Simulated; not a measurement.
**Which arrangement of a defect in monoclinic HfO2 is lowest?**

Calculated with an electronic-structure code (density functional theory, PAW, plane waves); no spin–orbit coupling unless a column names it. Supercell Hf32O63P, charge −1, a = 10.192 Å, b = 10.353 Å, c = 10.541 Å, α = 90.00°, β = 99.61°, γ = 90.00°, the single k point (¼, ¼, ¼) without its symmetry partners. All starts hold the same atoms, so total energies compare directly. Each was relaxed with PBEsol in a fixed cell; other functionals are single points on PBEsol atoms.

Starts (places in fractions of the cell):
- start 1: P started on an O site at (0.276, 0.629, 0.510)
- start 2: P started on an O site at (0.464, 0.419, 0.580)

Which start is likely to end lowest, and by about how much?

PBEsol: start 2, by 0.56 eV over the next; HSE06: start 2, by 0.60 eV over the next.

```csv
start,PBEsol energy above the lowest (eV),HSE06 energy above the lowest (eV),"moment (μB; PBEsol, HSE06)",nearest atoms at the end (Å)
start 1,0.56,0.60,0 (no spin),"Hf 2.31, Hf 2.37, Hf 2.44, Hf 2.46"
start 2,0.00,0.00,0 (no spin),"Hf 2.38, Hf 2.39, Hf 2.58, O 2.70"
```

The functionals agree on the lowest. By HSE06 the Boltzmann weight of the second against the lowest is about 0.0009 at 1000 K, before site counts and vibrations.

Nearest atoms count from the first placed atom, else from the first vacant site. Each end is a point of small forces, not tested as a minimum, and a lower structure may exist that no start reached.

Wall-clock times with 96 atoms in the input, where recorded: PBEsol relaxation, 9.9 s; HSE06 single point, 54 s. They ran on one NVIDIA GB200 GPU, with 8 threads of Arm Neoverse V2. Launch command: `dft run in.yaml --threads 8 --pin off --max-ram 118750MiB --runs-dir r --events-out ev --progress --plain --backend cuda --devices 0, --max-vram 170GiB`. This isn't a like-for-like benchmark. The hosts were shared with other jobs. The program was a development build.
